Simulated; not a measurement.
input.yaml

```yaml
crystal:
  lattice:
    - [-1.7476005304, 1.7476005304, 1.7476005304]
    - [1.7476005304, -1.7476005304, 1.7476005304]
    - [1.7476005304, 1.7476005304, -1.7476005304]
  atoms:
    - { symbol: Cd, position: [0.0, 0.0, 0.0] }
hamiltonian:
  xc: pbesol
  pseudopotentials:
    kind: paw
    paw:
      Cd: "pseudopotentials/Cd.paw"
basis:
  ecutwfc: 420
  fft_grid_basis: typed
kpoints:
  mp_grid: { grid: [21, 21, 21], shift: [0, 0, 0] }
magnetization:
  spin_polarized: false
scf:
  occupations: { method: fermi_dirac, width: 0.1 }
output:
  write_density: true
  write_potential: true
  elf: true
  volumetric_format: npy
```

Terminal output

```
Warning: the record states the generating functional pbe (its physics header spells it `PBE`), which answers neither for hamiltonian.xc's functional nor for the pbesol family's — results may be inconsistent (PPs are generated against a specific XC)
Engine: dft, aarch64-unknown-linux-gnu
Pseudopotentials: kind: paw
Pseudopotential: Cd, paw, valence charge 20, recommended cutoff 420 eV (normal) 
Functional definition: PBEsol
  exchange = pbesol_x
  correlation = pbesol_c
Crystal: 1 atoms, lattice volume = 21.349 Å³
Basis set: ecut = 420 eV, 429 PW (Γ)
Bands: 14, of which v1, the nominal top of the filled ones, is band 10 counted from 1 (9 counted from 0)
Symmetry: 48 space group operations
Space group: Im-3m (ITA 229), of the structure as read, at distance tolerance 2.8e-5 Å
k-points: 286 of 9261
Non-local potential: Cd, projectors of the file, l = 0: 3, l = 1: 2, l = 2: 2, l = 3: 1
PAW form: soft (Blöchl's): semilocal exchange-correlation on the pseudo side does not see the compensation charge
PAW frozen core: Cd, regenerated for the run's functional, and the local potential with it (the file was generated under x = pbe(κ = 0.804, μ = 0.2195149727645171), c = pbe(β = 0.06672455060314922))
PAW one-centre angular grid: Cd, 590 points (default); XC on 64 Gauss nodes
Initial density: superposition of atomic densities (neutral atoms: chi_scale 0, normalization atom), corrected by the library's trained network
Initial wavefunctions: pseudopotential atomic-orbital guess
Functional: x = pbesol(κ = 0.804, μ = 0.12345679012345678), c = pbesol(β = 0.046)
SCF iter   1: F=—  HF=-8183.992703 eV  |F-HF|=—  |Δ(HF+E_count)|=         —  Δρ=5.56e-3  dr2=5.29e-3  ethr=1.77e-3  ⟨swp⟩=5.1  Hψ=20106  notcnv=0
SCF iter   2: F=—  HF=-8183.991135 eV  |F-HF|=—  |Δ(HF+E_count)|=   1.57e-3  Δρ=1.60e-3  dr2=5.12e-4  ethr=2.65e-5  ⟨swp⟩=2.2  Hψ=8529  notcnv=0
SCF iter   3: F=—  HF=-8183.990970 eV  |F-HF|=—  |Δ(HF+E_count)|=   1.65e-4  Δρ=5.13e-4  dr2=3.26e-5  ethr=2.56e-6  ⟨swp⟩=2.0  Hψ=5335  notcnv=0
SCF iter   4: F=—  HF=-8183.990963 eV  |F-HF|=—  |Δ(HF+E_count)|=   6.88e-6  Δρ=7.36e-5  dr2=5.76e-7  ethr=1.63e-7  ⟨swp⟩=2.7  Hψ=6617  notcnv=0
iter 5 did not close the SCF: its close was put off for the readings that it lacked (scf_convergence_deferred on its scf_iter line)
SCF iter   5: F=-8183.990963 eV  HF=-8183.990963 eV  |F-HF|=6.88e-9  |Δ(HF+E_count)|=   1.03e-8  Δρ=1.22e-5  dr2=3.25e-8  ethr=2.88e-9  ⟨swp⟩=2.0  Hψ=6589  notcnv=0
SCF iter   6: F=-8183.990963 eV  HF=-8183.990963 eV  |F-HF|=1.95e-10  |Δ(HF+E_count)|=  1.18e-10  Δρ=2.47e-6  dr2=8.25e-10  ethr=1.63e-10  ⟨swp⟩=1.0  Hψ=10834  notcnv=0
SCF 1 converged in 6 iterations: F = -8183.990963 eV  dr2 = 8.25e-10
SCF converged after 6 iterations
Free energy (F): -8183.990963 eV
Harris-Foulkes:  -8183.990963 eV  (|F-HF|=1.95e-10)
Internal energy: -8183.977907 eV  (E = F + TS)
E sigma→0 (E₀):  -8183.984435 eV
Entropy (-TS):   -0.013056 eV (-13.056 meV/atom)
Fermi energy:    14.765944 eV
--- Per-component energies (eV) ---
  E_band       = -391.720945
  E_kinetic    = 505.049289
  E_local      = -2902.355650  (includes V_loc(G=0)·N_el)
  E_nonlocal   = 35.251411
  E_hartree    = 1364.939067
  E_xc         = -175.883080
  E_vxc        = -221.607157  (∫ρ·V_xc dr)
  E_paw        = -4012.713935  (= ΣΔE_a)
  E_vpaw       = -537.938042  (= ΣTr[D̂ρ^β])
  E_aug_tail   = 0.000012  (compensation charges beyond the density's cutoff)
  E_ewald      = -2998.606980
  E_core_change = 0.341960  (= ΣΔE_core)
  E_smearing   = -0.013056  (= −TS)
  E_closure    = 0.000000  (closes the sum)
  Σ components = -8183.990963   (vs F -8183.990963, Δ=0.00e0)
--- Band table (eV; the first three rows and the last of 286) ---
  k-point 0: bands = ["-88.1863", "-49.2461", "-49.2461", "-49.2461", "5.4650", "5.4650", "5.4650", "5.6961", "6.1545", "6.1545", "29.5655", "29.5655", "29.5655", "31.3735"]
  k-point 1: bands = ["-88.1863", "-49.2470", "-49.2464", "-49.2461", "5.4570", "5.4669", "5.4880", "5.7598", "6.1462", "6.1548", "29.1520", "29.4896", "29.5302", "30.7831"]
  k-point 2: bands = ["-88.1860", "-49.2496", "-49.2474", "-49.2460", "5.4336", "5.4618", "5.5553", "5.9520", "6.1321", "6.1559", "27.8006", "29.0723", "29.4322", "30.0383"]
  k-point 285: bands = ["-88.1801", "-49.2787", "-49.2786", "-49.2786", "4.9328", "4.9374", "6.4958", "6.4958", "6.5014", "17.7601", "18.1708", "18.1708", "20.9910", "22.9414"]
```

Time and hardware: the run behind this took 2.1 s of wall time on 2 threads of Arm Neoverse V2. The host was shared, and the program was a development build.
